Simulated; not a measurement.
Reaction (formal exchange of groups at the Si–O bond): `O[SiH2][SiH2]O` + `CC[C](=O)[ZnH]` → `O[SiH2][SiH2][ZnH]` + `CCC(=O)O`

Computed with an electronic-structure code on PBE0-D4/def2-TZVP structures; ΔE is electronic, products minus reactants. CCSD(T)/CBS is the MP2 limit (def2-TZVPP, def2-QZVPP) plus CCSD(T) − MP2 in def2-TZVPP, frozen cores. Functionals use def2-TZVPP. Scalar relativity is left out up to krypton. Each species was taken in one conformer, which may not be the lowest.

`O[SiH2][SiH2]O`:

Cartesian coordinates in Å:
```
O 1.378 -0.233 1.038
Si -0.274 -0.449 1.007
Si -0.717 0.402 -1.144
O 0.775 0.732 -1.772
H 1.864 -0.510 1.816
H -0.929 0.296 2.121
H -0.622 -1.888 1.190
H -1.550 1.635 -1.094
H -1.425 -0.579 -2.009
H 1.498 0.594 -1.152
```

`CC[C](=O)[ZnH]`:

```xyz
11

C    -0.844    0.646    0.875
C     0.255   -0.404    0.836
C     0.495   -0.927   -0.560
O     0.547   -2.115   -0.790
Zn    0.741    0.244   -2.171
H    -0.948    1.070    1.875
H    -1.808    0.220    0.589
H    -0.631    1.474    0.191
H     0.037   -1.249    1.496
H     1.202    0.044    1.166
H     0.955    0.996   -3.506
```

`O[SiH2][SiH2][ZnH]`:

```xyz
10

O    -1.637   -1.534   -0.261
Si   -1.176   -0.049   -0.833
Si    1.068    0.451   -0.372
Zn    1.645    0.288    1.928
H    -1.676   -1.651    0.689
H    -1.435   -0.108   -2.294
H    -2.025    1.031   -0.245
H     1.938   -0.444   -1.193
H     1.302    1.845   -0.860
H     1.995    0.171    3.440
```

`CCC(=O)O`:

```xyz
11

C    -1.151   -0.926   -0.033
C     0.252   -0.460    0.288
C     0.534    0.932   -0.198
O    -0.235    1.645   -0.782
O     1.789    1.317    0.100
H    -1.329   -0.922   -1.109
H    -1.896   -0.271    0.422
H    -1.311   -1.940    0.339
H     0.448   -0.473    1.365
H     1.009   -1.117   -0.151
H     1.890    2.216   -0.242
```

(1) Is it downhill or uphill in electronic energy at CCSD(T)/CBS, and by how much? (An estimate is asked.)

(2) What do these levels give: ωB97X-V, PBE0, HF/def2-TZVPP, SCS-MP2/def2-QZVPP, HF/CBS(def2), MP2/CBS(def2)? (An estimate is asked.)

Largest T1 diagnostic among the species: 0.016.

## Answers

(1) The program gave: Downhill: ΔE = -1.7 kcal/mol.

(2) The program gave: ωB97X-V -4.4, PBE0 -8.0, HF/def2-TZVPP -3.9, SCS-MP2/def2-QZVPP 0.3, HF/CBS(def2) -3.2, MP2/CBS(def2) -0.4 kcal/mol.

In def2-TZVPP, CCSD(T) changes the Hartree–Fock value by +1.4 kcal/mol (the triples alone add −0.0 kcal/mol) and MP2 by +2.6 kcal/mol. From PBE to PBE0 (25 % exact exchange), in def2-TZVPP and without D4, ΔE moves by −0.8 kcal/mol.

Wall-clock times of runs on species here (10 to 11 atoms): PBE0-D4/def2-TZVPP single point (4 runs), 2 to 7 s each on 2 to 4 threads, plus one NVIDIA H100 GPU for one of the runs; wB97X-V/def2-TZVPP single point (4 runs), 2.5 to 13 s each on 2 to 4 threads, plus one NVIDIA H100 GPU for one of the runs; MP2/def2-QZVPP single point (2 runs), 19 to 29 s each on 2 to 4 threads; PBE0-D4/def2-TZVP relaxation (4 runs), 16 to 51 s each on 2 to 4 threads, plus one NVIDIA H100 GPU for one of the runs; CCSD(T)/def2-TZVPP single point (2 runs), 99 s to 2.1 min each on 2 to 4 threads; PBE0-D4/def2-TZVP vibrational analysis (3 runs), 1.8 to 3 min each on 2 to 4 threads. They ran on AMD EPYC 7R13 or Arm Neoverse V1 (where recorded). Some hosts and some GPUs were shared, so the times are rough. The program was a development build.
